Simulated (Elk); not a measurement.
Crystal: Li3Sb.

```xyz
4
Lattice="4.8526 0.0000 0.0000 -2.4263 4.2025 0.0000 0.0000 0.0000 5.3116" Properties=species:S:1:pos:R:3 pbc="T T T"
Li    0.0000    0.0000    2.6558
Li    0.0000    2.8017    0.0000
Li    2.4263    1.4008    0.0000
Sb    0.0000    0.0000    0.0000
```

The cell was built by a generator and needn't be a form met in nature.

Base run:

| Property | Result |
| --- | --- |
| Program | Elk 11.2.3 (patched build) |
| Functional | LDA |
| Potentials or basis | APW+lo |
| rgkmax | 8 |
| k mesh | 5 × 5 × 4 |
| Occupations | fermi-dirac, width 0.05 eV |
| Spin | no spin polarisation |

Its results: band gap on the k mesh 1.04 eV, indirect (least direct gap 1.22 eV).

Question: The run is repeated on the same cell with these changes: functional from LDA to r2SCAN. What comes out?

Answer: Band gap on the k mesh 1.10 eV, indirect (least direct gap 1.26 eV).

Caveats: spin-orbit coupling is left out, which moves the levels of the heavy elements; the mesh misses the band edges, which the band path finds closer together; this program builds an approximate local potential for meta-GGAs, so gaps lie well below those of generalised Kohn-Sham codes, and volumes and moduli can be off by 1 to 2 % and 10 % (some runs).

Not every run made on this cell is shown here.

Wall times with 4 atoms in the input: LDA band structure, 93 s; r2SCAN band structure, 8.2 min. They ran on 4 threads of Arm Neoverse V1. Launch command: `OMP_NUM_THREADS=4 elk`. This isn't a like-for-like benchmark. The hosts were shared, so the times are rough.
